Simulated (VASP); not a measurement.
Runs of VASP 6.6.1 on Mn. The structure is cubic, space group Pm-3m (No. 221). Conventional cell: a = 2.349 Å, b = 2.349 Å, c = 2.349 Å, α = 90.00°, β = 90.00°, γ = 90.00°. Mn (site symmetry m-3m) is surrounded by 6 Mn at 2.35 Å. This isn't the form of Mn at room conditions, which is a 58-atom cubic cell.

```tsv
cell	k mesh	gap on the mesh (eV)	pressure (GPa)	moment (μB)
Pm-3m, 12.97 Å³/atom	15 × 15 × 15	none	(b)	0.69
Pm-3m, 13.47 Å³/atom	15 × 15 × 15	none	-10.1	0.84
Pm-3m, 10.97 Å³/atom	15 × 15 × 15	none	30.4	0.18
Pm-3m, 12.47 Å³/atom	22 × 22 × 22	none	0.2	(a)
```

Alike in all rows: task single point; level BLYP; potentials or basis VASP PAW PBE potentials, release 64 (Mn_pv); spin collinear, typed start; cutoff (eV) 520; smearing fermi-dirac 0.05 eV.

Question: Estimate the missing entries.

Answer: (a) 0.53; (b) -5.7.

Caveats: the PAW data sets were made with another functional, which shifts forces and pressure a little; the pressure on the cell as given is tens of GPa (some runs).

A gap of «none» marks a metal or a gap under the smearing width.

Time and hardware: 4 timed runs behind this (BLYP single point) needed 32 to 90 s of wall time each, on one MPI rank of AMD EPYC 9R45 (Zen 5). Launch command: `mpirun -np 1 vasp_std > vasp.out`. The hosts were shared with other jobs.
